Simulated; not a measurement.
All numbers below come from DFT PBE, scalar-relativistic, plane waves, PAW. Cutoff 420 eV, Γ-centred meshes of about 0.25 Å⁻¹ or finer for metals and 0.3 Å⁻¹ for insulators (2π included), Gaussian smearing. No spin polarisation.

All energies are static (0 K, no zero-point motion).

Two forms of ZrPb2O4 were relaxed alike.

A. Space group Pbam (No. 55), orthorhombic, a = 7.058 Å, b = 10.123 Å, c = 3.357 Å. Zr is surrounded by 6 O at 2.12–2.15 Å; around Pb lie 3 O at 2.29–2.42 Å and 1 O at 2.76 Å; around O on its first site lie 1 Zr at 2.12 Å and 2 Pb at 2.29 Å; around O on its second site lie 2 Zr at 2.15 Å, 1 Pb at 2.42 Å, 1 O at 2.69 Å and 1 Pb at 2.76 Å.

B. Space group R-3m (No. 166), trigonal, a = 3.832 Å, c = 29.522 Å. Zr has 8 O at 2.19–2.30 Å; Pb has 4 O at 2.27–2.33 Å; O on its first site is surrounded by 1 Zr at 2.19 Å, 3 Pb at 2.33 Å and 3 O at 2.70 Å; around O on its second site lie 1 Pb at 2.27 Å, 3 Zr at 2.30 Å and 6 O at 2.56–2.70 Å.

Problem. Which is lower in energy, and by how much?

Solution. A is lower, by 72 meV/atom. A has space group Pbam (No. 55), 17.1 Å³/atom and a gap of 1.62 eV on its mesh; B has space group R-3m (No. 166), 17.9 Å³/atom and a gap of 2.03 eV. Counting O atoms around Pb and Zr (those within 1.25 times the shortest such distance or 1.15 times the sum of covalent radii, 1.27 where that leaves under three; a plus sign parts nearer from farther groups), A has Zr 6, Pb 3+1 and B has Zr 8, Pb 4. Both come from trial cells of a structure search.

No dispersion correction is applied, so the spacing and binding between layers, chains or molecules are poorly described (R-3m), and this can change margins and order among such cells. These runs have no spin–orbit coupling, which can matter for Pb. Kohn–Sham gaps at this level usually fall short of measured ones. The missing spin–orbit coupling can work the other way here. With atoms moved at random, A came back. B had no clear such test and can be a saddle point.

Run times: of two of the runs behind this (PBE cell relaxation; inputs of 7 to 14 atoms), the shorter took 5.8 min of wall time and the longer 7.2 min, on one thread of Intel Xeon Platinum 8488C (Sapphire Rapids). Launch command: `dft run input.yaml --threads 1 --pin off --max-ram 2560MiB --backend cpu --events-out ev --progress --plain --runs-dir out`. The hosts were shared, so the times are rough. The program was a development build.
